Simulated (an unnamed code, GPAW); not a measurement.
# ZnCdSe$_{2}$ with GLLB-SC from a Python script

These are simulated results from GPAW 26.7.0, not measurements. The cell was built from a prototype and was relaxed with r2SCAN in plane waves (unnamed code). It may be hypothetical. All runs are without spin polarisation.

Space group P3m1 (No. 156), trigonal; a = 4.154 Å, c = 6.882 Å in the conventional setting, 25.72 Å³ an atom. Zn has 4 Se at 2.45–2.51 Å; Cd has 4 Se at 2.61–2.65 Å; Se has 1 Zn at 2.45 Å and 3 Cd at 2.61 Å; Se has 3 Zn at 2.51 Å and 1 Cd at 2.65 Å.

GLLB-SC is a model potential. Its fundamental gap is the Kohn-Sham gap plus a derivative discontinuity, which the script evaluates at the band edges among the listed k points. Its total energy isn't variational and serves nothing here.

run.py reads:

```python
import json
from ase import Atoms
from gpaw import GPAW, PW, FermiDirac

atoms = Atoms(['Zn', 'Cd', 'Se', 'Se'],
              cell=[[4.154343, -0.0, -0.0], [-2.077172, 3.597767, 0.0], [-0.0, 0.0, 6.882184]],
              scaled_positions=[[0.333333, 0.666667, -0.001129], [0.666667, 0.333333, 0.505863], [0.333333, 0.666667, 0.354923], [0.666667, 0.333333, 0.890344]],
              pbc=True)
calc = GPAW(mode=PW(400), xc='GLLBSC', kpts={'size': (6, 6, 4), 'gamma': True},
            occupations=FermiDirac(0.02), maxiter=100, legacy_gpaw=True, txt='gpaw.txt')
atoms.calc = calc
res = {'energy': atoms.get_potential_energy(force_consistent=True)}
res['electrons'] = calc.get_number_of_electrons()
res['k'] = calc.get_ibz_k_points().tolist()
res['levels'] = [calc.get_eigenvalues(kpt=i).tolist() for i in range(len(res['k']))]
points = [[0.0, 0.0, 0.0], [0.5, 0.0, 0.0], [0.333333, 0.333333, 0.0], [0.0, 0.0, 0.5], [0.5, 0.0, 0.5], [0.333333, 0.333333, 0.5]]
bands = calc.fixed_density(kpts=points, symmetry='off', nbands=round(res['electrons']) // 2 + 6, convergence={'bands': -2}, txt='bands.txt')
res['points'] = [bands.get_eigenvalues(kpt=i).tolist() for i in range(len(points))]
homo, lumo = bands.get_homo_lumo()
potential = calc.hamiltonian.xc.response.calculate_discontinuity_potential(homo, lumo)
res['discontinuity'] = bands.hamiltonian.xc.response.calculate_discontinuity(potential)
json.dump(res, open('results.json', 'w'))
print('free energy (eV):', round(res['energy'], 5))
```

Command: `python run.py`.

The log gpaw.txt, trimmed of paths, versions and times, then the last line on the terminal. An iter line gives the energy in eV and the logarithms of the changes of orbitals (plane waves alone) and density (c: converged):

```
___ ___ ___ _ _ _
 |   |   |_  | | | |

 | | | | | . | | | |

 |__ |  _|___|_____|  26.7.0
 |___|_|

Input parameters:
  kpts: {gamma: True,
         size: (6, 6, 4)}
  maxiter: 100
  mode: {ecut: 400.0,
         name: pw}
  occupations: {fixmagmom: False,
                name: fermi-dirac,
                width: 0.02}
  xc: GLLBSC

System changes: positions, numbers, cell, pbc, initial_charges, initial_magmoms

Initialize ...

species:
  Zn:
    name:    Zinc
    Z:       30.0
    valence: 12
    core:    18
    charge:  0.0  # [|e|]
    compensation charges:
      type: gauss
      rc: 0.37  # [Å]
      lmax: 2
    cutoffs:
      filter: 2.14  # [Å]
      core: 2.23  # [Å]
    projectors
    | kind |    occ | energy [eV] | rcut [Å] |

    |------|--------|-------------|----------|

    |   4s |  2.000 |      -8.797 |    1.286 |

    |   4p |  0.000 |      -3.452 |    1.270 |

    |   3d | 10.000 |     -13.837 |    1.180 |

    |    s |        |      18.415 |    1.286 |

    |    p |        |      23.759 |    1.270 |

    |    d |        |      13.374 |    1.180 |

    Using partial waves for Zn as LCAO basis

  Cd:
    name:    Cadmium
    Z:       48.0
    valence: 12
    core:    36
    charge:  0.0  # [|e|]
    compensation charges:
      type: gauss
      rc: 0.38  # [Å]
      lmax: 2
    cutoffs:
      filter: 2.12  # [Å]
      core: 2.62  # [Å]
    projectors
    | kind |    occ | energy [eV] | rcut [Å] |

    |------|--------|-------------|----------|

    |   5s |  2.000 |      -8.047 |    1.191 |

    |   5p |  0.000 |      -3.235 |    1.228 |

    |   4d | 10.000 |     -14.478 |    1.164 |

    |    s |        |      19.165 |    1.191 |

    |    p |        |      23.976 |    1.228 |

    |    d |        |      12.733 |    1.164 |

    Using partial waves for Cd as LCAO basis

  Se:
    name:    Selenium
    Z:       34.0
    valence: 6
    core:    28
    charge:  0.0  # [|e|]
    compensation charges:
      type: gauss
      rc: 0.27  # [Å]
      lmax: 2
    cutoffs:
      filter: 1.77  # [Å]
      core: 2.61  # [Å]
    projectors
    | kind |    occ | energy [eV] | rcut [Å] |

    |------|--------|-------------|----------|

    |   4s |  2.000 |     -19.929 |    0.847 |

    |   4p |  4.000 |      -9.440 |    1.005 |

    |    s |        |       7.282 |    0.847 |

    |    p |        |      17.771 |    1.005 |

    |    d |        |       0.000 |    0.847 |

    Using partial waves for Se as LCAO basis

Reference energy: -333039.691964  # eV

Spin-paired calculation

Convergence criteria:
 Maximum [total energy] change in last 3 cyles: 0.0005 eV / valence electron
 Maximum integral of absolute [dens]ity change: 0.0001 electrons / valence electron
 Maximum integral of absolute [eigenst]ate change: 4e-08 eV^2 / valence electron
 Maximum number of scf [iter]ations: 100
 (Square brackets indicate name in SCF output, whereas a 'c' in
 the SCF output indicates the quantity has converged.)

Symmetries present (total): 1

  ( 1  0  0)
  ( 0  1  0)
  ( 0  0  1)

144 k-points: 6 x 6 x 4 Monkhorst-Pack grid + [1/12,1/12,1/8]
76 k-points in the irreducible part of the Brillouin zone
       k-points in crystal coordinates                weights
   0:     0.00000000    0.00000000    0.00000000          1/144
   1:     0.00000000    0.00000000    0.25000000          2/144
   2:     0.00000000    0.00000000    0.50000000          1/144
   3:     0.00000000    0.16666667   -0.25000000          2/144
   4:     0.00000000    0.16666667    0.00000000          2/144
   5:     0.00000000    0.16666667    0.25000000          2/144
   6:     0.00000000    0.16666667    0.50000000          2/144
   7:     0.00000000    0.33333333   -0.25000000          2/144
   8:     0.00000000    0.33333333    0.00000000          2/144
   9:     0.00000000    0.33333333    0.25000000          2/144
          ...
  75:     0.50000000    0.50000000    0.50000000          1/144

Wave functions: Plane wave expansion
  Cutoff energy: 400.000 eV
  Number of coefficients (min, max): 1857, 1906
  Pulay-stress correction: 0.000000 eV/Ang^3 (de/decut=0.000000)
  Using FFTW library
  ScaLapack parameters: grid=1x1, blocksize=None
  Wavefunction extrapolation:
    Improved wavefunction reuse through dual PAW basis

Occupation numbers: Fermi-Dirac:
  width: 0.0200  # eV

Eigensolver
   Davidson(niter=2)

Densities:
  Coarse grid: 20*20*32 grid
  Fine grid: 40*40*64 grid
  Total Charge: 0.000000

Density mixing:
  Method: separate
  Backend: msr1
  Linear mixing parameter: 0.05
  old densities: 10
  Width of damping distribution: 1.1
  Damping of long wavelength oscillations: 20

Hamiltonian:
  XC and Coulomb potentials evaluated on a 40*40*64 grid
  Using the GLLBSC Exchange-Correlation functional
  External potential:
    NoExternalPotential

XC parameters: GLLBSC functional being used consists of
  -----------------------------------------------------------------------
  | Weight | Module     | Description                                   |

  -----------------------------------------------------------------------
  |  1.000 | SCREENING  | GGA_X_PBE_SOL with 2 nearest neighbor stencil |

  |  1.000 | RESPONSE   | eps=0.0500 eV                                 |

  |  1.000 | XC         | GGA_C_PBE_SOL with 2 nearest neighbor stencil |

  -----------------------------------------------------------------------

Total number of cores used: 1

Number of atoms: 4
Number of atomic orbitals: 26
Number of bands in calculation: 26
Number of valence electrons: 36
Bands to converge: occupied

... initialized

Initializing position-dependent things.

Density initialized from atomic densities
Creating initial wave functions:
  26 bands from LCAO basis set
Positions:
   0 Zn    -0.000002    2.398513   -0.007770    ( 0.0000,  0.0000,  0.0000)
   1 Cd     2.077173    1.199254    3.481442    ( 0.0000,  0.0000,  0.0000)
   2 Se    -0.000002    2.398513    2.442645    ( 0.0000,  0.0000,  0.0000)
   3 Se     2.077173    1.199254    6.127511    ( 0.0000,  0.0000,  0.0000)

Unit cell:
           periodic     x           y           z      points  spacing
  1. axis:    yes    4.154343   -0.000000   -0.000000    20     0.1799
  2. axis:    yes   -2.077172    3.597767    0.000000    20     0.1799
  3. axis:    yes   -0.000000    0.000000    6.882184    32     0.2151

  Lengths:   4.154343   4.154344   6.882184
  Angles:   90.000000  90.000000 120.000003

Effective grid spacing dv^(1/3) = 0.2003

iter:   1   -13.552142
iter:   2   -13.822110   -0.94  -1.22
iter:   3   -12.990766   -2.08  -1.12
iter:   4   -12.188457   -1.90  -1.38
iter:   5   -12.139655   -2.54  -1.58
iter:   6   -12.078508   -3.49  -1.80
iter:   7   -12.144851   -3.64  -1.72
iter:   8   -12.158567   -4.55  -1.84
iter:   9   -12.192139   -3.86  -1.90
iter:  10   -12.346349   -3.02  -1.95
iter:  11   -12.352673   -4.36  -2.59
iter:  12   -12.372537   -4.31  -2.89
iter:  13   -12.372412   -5.21  -3.19
iter:  14   -12.373052c  -5.95  -4.10c
iter:  15   -12.372272c  -6.97  -4.38c
iter:  16   -12.371806c  -7.61c -4.52c

Converged after 16 iterations.

Energy contributions relative to reference atoms: (reference = -333039.691964)

Kinetic:       +116.784043
Potential:     -107.147540
External:        +0.000000
XC:             -22.765181
Entropy (-ST):   -0.000000
Local:           +0.756872
SIC:             +0.000000
--------------------------
Free energy:    -12.371806
Extrapolated:   -12.371806

GLLBSC response reference energy: 2.39692 eV (from HOMO)

Showing only first 2 kpts
 Kpt  Band  Eigenvalues  Occupancy
  0    16      2.39688    2.00000
  0    17      2.39688    2.00000
  0    18      3.48336    0.00000
  0    19      4.98158    0.00000

  1    16      2.29334    2.00000
  1    17      2.29334    2.00000
  1    18      4.35675    0.00000
  1    19      5.19415    0.00000

Fermi level: 3.08107

Gap: 1.086 eV
Transition (v -> c):
  (s=0, k=0, n=17, [0.00, 0.00, 0.00]) -> (s=0, k=0, n=18, [0.00, 0.00, 0.00])
No difference between direct/indirect transitions

free energy (eV): -12.37181
```

The gap in the log is over the mesh alone; results.json adds the listed points. GLLB-SC gives a gap of 1.55 eV (1.086 eV Kohn-Sham over the listed points plus 0.462 eV discontinuity). On the same cell, plane-wave PBE (unnamed code, 12×12×4 k points and the special points) gives a gap of 0.72 eV and r2SCAN a gap of 1.24 eV; on shared hosts these took about 24 and 61 core-seconds on the 4-atom cell. Semilocal gaps usually lie below measured ones.

The runs are scalar-relativistic, without spin-orbit coupling.
